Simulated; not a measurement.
Method: DFT PBE, scalar-relativistic, plane waves, PAW. All cells share a 420 eV cutoff and Γ-centred k meshes spaced at most about 0.3 Å⁻¹ (about 0.25 or finer for metals, 2π included). Cells run with spin keep no moment; the others have no spin polarisation.

These are static total energies at zero pressure.

Two relaxed structures of NbTe8Mo3:

A.

Space group P-3m1 (No. 164). a = 7.111 Å, b = 7.111 Å, c = 7.973 Å, α = 90.00°, β = 90.00°, γ = 120.00°
```
atom  site  symmetry       x       y       z
  Nb    1a      -3m.  0.0000  0.0000  0.0000
  Te    2d       3m.  0.3333  0.6667  0.7717
  Te    6i       .m.  0.3375  0.1688  0.7666
  Mo    3e     .2/m.  0.0000  0.5000  0.0000
```

B.

Space group P-6m2 (No. 187). a = 3.590 Å, b = 3.590 Å, c = 29.991 Å, α = 90.00°, β = 90.00°, γ = 120.00°
```
atom  site  symmetry       x       y       z
  Nb    1f      -6m2  0.6667  0.3333  0.5000
  Te    2h       3m.  0.3333  0.6667  0.9401
  Te    2h       3m.  0.3333  0.6667  0.4373
  Te    2i       3m.  0.6667  0.3333  0.6890
  Te    2i       3m.  0.6667  0.3333  0.1912
  Mo    2h       3m.  0.3333  0.6667  0.7489
  Mo    1e      -6m2  0.6667  0.3333  0.0000
```

**Question.** Which form is favoured at zero pressure, and by what margin per atom?

**Answer.** B is lower, by 117 meV/atom. A has space group P-3m1 (No. 164), 29.1 Å³/atom and no gap on its mesh; B has Nb and Mo ordered on 2H molybdenite sites, space group P-6m2 (No. 187), 27.9 Å³/atom and no gap. In A, Nb has 6 Te at 2.79 Å; Te on a site of symmetry 3m is surrounded by 3 Mo at 2.74 Å; Mo has 6 Te at 2.74–2.76 Å; 1 more site not described. In B, Nb has 6 Te at 2.80 Å; Te on its first site is surrounded by 3 Mo at 2.74 Å; Mo on a site of symmetry 3m is surrounded by 6 Te at 2.74 Å; 4 more sites not described. Both come from invented guesses. Shaken at random and relaxed again, B came back.

No dispersion correction is applied, so the spacing and binding between layers, chains or molecules are poorly described (P-3m1, P-6m2), and this can change margins and order among such cells. These runs have no spin–orbit coupling, which can matter for Te. Cells without such a test can be saddle points.
